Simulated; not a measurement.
**Y started on a Ga site and a Zn vacancy, 5.42 Å apart on the ideal sites in spinel ZnGa2O4, 55 atoms, charge 0**

Computed with DFT, PBEsol, PAW, plane waves.

Command:

```sh
dft run in.yaml --threads 8 --pin off --max-ram 118750MiB --runs-dir r --events-out ev --progress --plain --backend cuda --devices 0, --max-vram 170GiB
```

The input less its lattice and atoms (starting moments on atoms near the defect: 2 μB in all):

```yaml
crystal:
  symmetry: { detect: false }
kpoints:
  mp_grid: { grid: [1, 1, 1], shift: [0.25, 0.25, 0.25] }
hamiltonian:
  xc: pbesol
magnetization:
  spin_polarized: true
scf:
  occupations: { method: fermi_dirac, width: 0.01 }
relax:
  f_tol: 0.03
  max_steps: 80
  escape_saddle: false
  adjacent_minimum: "off"
output:
  forces: true
  eigenvalues: true
  populations: true
```

Start:

```
Zn Ga O Y
1.0
     8.34002    0.00000    0.00000
     0.00000    8.34002    0.00000
     0.00000    0.00000    8.34002
Zn Ga O Y
7 15 32 1
Direct
  0.87417 0.37637 0.37465
  0.37283 0.87598 0.37195
  0.37298 0.37045 0.87366
  0.87726 0.87776 0.87290
  0.63003 0.62736 0.12175
  0.62412 0.12888 0.62459
  0.12561 0.62184 0.62380
  0.49598 0.99643 0.99810
  0.74735 0.24693 0.99798
  0.74887 0.99931 0.24509
  0.99955 0.49661 0.99803
  0.24999 0.74909 0.00271
  0.99923 0.99672 0.50103
  0.24982 0.24715 0.50014
  0.24928 0.50201 0.24991
  0.49984 0.24854 0.24797
  0.74906 0.75092 0.50200
  0.24879 0.00186 0.74909
  0.75405 0.49667 0.74721
  0.99898 0.74649 0.25371
  0.00085 0.25020 0.74959
  0.49884 0.74959 0.75073
  0.50822 0.00686 0.23694
  0.74069 0.23726 0.23849
  0.51258 0.23619 0.01492
  0.73774 0.01273 0.01218
  0.01033 0.51620 0.24075
  0.23706 0.73720 0.23871
  0.01056 0.74046 0.00716
  0.23829 0.51327 0.01455
  0.01282 0.00874 0.73836
  0.24105 0.24072 0.73342
  0.01112 0.23896 0.51287
  0.23721 0.01098 0.51159
  0.26069 0.26485 0.26536
  0.48865 0.48822 0.26040
  0.48788 0.25957 0.48694
  0.25856 0.49208 0.48655
  0.51070 0.50870 0.73636
  0.73912 0.73297 0.74642
  0.51375 0.73973 0.51080
  0.73693 0.51434 0.51128
  0.76373 0.75910 0.26360
  0.99003 0.98715 0.26042
  0.98628 0.76260 0.49053
  0.76302 0.98451 0.48912
  0.76215 0.26130 0.75924
  0.98529 0.48637 0.76320
  0.99168 0.26120 0.99377
  0.76110 0.49387 0.98626
  0.26020 0.76387 0.76250
  0.48623 0.98797 0.76214
  0.48879 0.76468 0.98900
  0.26063 0.98925 0.99182
  0.50354 0.50127 0.49975
```

Steps:

| step | energy less the first (eV) | largest force component (eV/Å) |
| --- | --- | --- |
| start | 0.000 | 5.938 |
| 1 | -3.014 | 0.822 |
| 2 | -3.334 | 0.182 |
| 3 | -3.362 | 0.082 |
| 4 | -3.363 | 0.091 |
| 5 | -3.364 | 0.008 |

A structure on the way, about -3.01 eV from the start:

```xyz
55
Lattice="8.3400 0.0000 0.0000 0.0000 8.3400 0.0000 0.0000 0.0000 8.3400" Properties=species:S:1:pos:R:3 pbc="T T T"
Zn    7.3259    3.1076    3.1001
Zn    3.0970    7.3357    3.0853
Zn    3.0814    3.0724    7.3200
Zn    7.3335    7.3190    7.2973
Zn    5.2591    5.2347    0.9947
Zn    5.2220    1.0437    5.2295
Zn    1.0249    5.2089    5.2153
Ga    4.1477    8.3202    0.0030
Ga    6.2356    2.0497    8.3384
Ga    6.2578    0.0016    2.0474
Ga    8.3384    4.1511    8.3326
Ga    2.0689    6.2472    0.0191
Ga    0.0043    8.3308    4.1814
Ga    2.0485    2.0303    4.1430
Ga    2.0398    4.1540    2.0498
Ga    4.1350    2.0421    2.0351
Ga    6.2846    6.3106    4.1837
Ga    2.0746    8.3382    6.2505
Ga    6.3125    4.1767    6.2760
Ga    8.3333    6.2274    2.0981
Ga    0.0019    2.0842    6.2495
Ga    4.1785    6.2846    6.2955
O     4.2708    0.0528    1.9807
O     6.1417    1.9823    2.0007
O     4.2782    1.9704    0.0931
O     6.1561    0.0912    0.0964
O     0.0621    4.3002    1.9905
O     1.9837    6.1327    1.9937
O     0.0861    6.1578    0.0699
O     1.9762    4.2835    0.0903
O     0.1036    0.0840    6.1599
O     2.0016    1.9924    6.1121
O     0.0721    1.9856    4.2877
O     1.9772    0.0698    4.2787
O     2.1689    2.1959    2.1987
O     4.0416    4.0441    2.0117
O     4.0433    2.0071    4.0353
O     2.0083    4.0679    4.0334
O     4.2823    4.2762    6.3171
O     6.1747    6.1557    6.2048
O     4.3142    6.3386    4.2990
O     6.3243    4.3219    4.2954
O     6.3597    6.3398    2.1870
O     8.2349    8.2088    2.2033
O     8.2545    6.3748    4.0811
O     6.3764    8.2551    4.0756
O     6.3454    2.1958    6.3463
O     8.2471    4.0610    6.3690
O     8.2282    2.2071    8.2383
O     6.3555    4.0835    8.2550
O     2.1882    6.3495    6.3553
O     4.0629    8.2603    6.3740
O     4.0663    6.3753    8.2693
O     2.1986    8.2244    8.2366
Y     4.1971    4.1801    4.1673
```

End:

```
Zn Ga O Y
1.0
     8.34002    0.00000    0.00000
     0.00000    8.34002    0.00000
     0.00000    0.00000    8.34002
Zn Ga O Y
7 15 32 1
Direct
  0.87889 0.37137 0.37161
  0.37139 0.87883 0.37156
  0.37144 0.37137 0.87904
  0.87962 0.87957 0.87973
  0.62675 0.62669 0.12163
  0.62674 0.12142 0.62688
  0.12146 0.62668 0.62688
  0.50025 0.00064 0.00089
  0.74893 0.24950 0.00121
  0.74895 0.00097 0.24972
  0.00070 0.50017 0.00088
  0.24957 0.74880 0.00117
  0.00076 0.00069 0.50033
  0.24370 0.24359 0.49077
  0.24362 0.49049 0.24375
  0.49054 0.24354 0.24377
  0.75522 0.75518 0.50419
  0.24956 0.00097 0.74905
  0.75519 0.50391 0.75535
  0.00103 0.74887 0.24971
  0.00108 0.24948 0.74910
  0.50400 0.75512 0.75537
  0.51233 0.00718 0.23557
  0.73443 0.23919 0.23941
  0.51233 0.23535 0.00742
  0.73886 0.01153 0.01176
  0.00725 0.51226 0.23559
  0.23925 0.73434 0.23939
  0.01157 0.73879 0.01173
  0.23541 0.51223 0.00742
  0.01160 0.01151 0.73898
  0.23929 0.23921 0.73460
  0.00731 0.23541 0.51249
  0.23544 0.00725 0.51246
  0.26200 0.26195 0.26219
  0.48479 0.48478 0.23762
  0.48487 0.23750 0.48499
  0.23757 0.48483 0.48498
  0.51764 0.51757 0.76239
  0.74266 0.74258 0.74282
  0.51765 0.76230 0.51783
  0.76233 0.51761 0.51784
  0.75935 0.75930 0.26391
  0.98137 0.98129 0.26672
  0.99126 0.76366 0.48995
  0.76372 0.99121 0.48996
  0.75939 0.26366 0.75953
  0.99126 0.48974 0.76387
  0.98135 0.26652 0.98151
  0.76368 0.48974 0.99140
  0.26373 0.75926 0.75950
  0.48980 0.99119 0.76387
  0.48979 0.76361 0.99140
  0.26662 0.98121 0.98145
  0.49879 0.49877 0.49880
```

The run converged.

Time: 8.5 s of wall time on one NVIDIA GB200 with 8 processor threads, on a host shared with other runs; peak host memory 2 GiB.

Problem. How much energy did the relaxation gain, and which atom moved most?

Solution. 3.36 eV in 5 steps, from a start with small random displacements; atom 39 (O) moved 0.24 Å, the median atom 0.06 Å (drift of the whole cell removed).

The moment started at 2 μB and ended at 2.0 μB; no other spin state is shown. The one k point has no symmetry partners, which can distort the end along one axis.
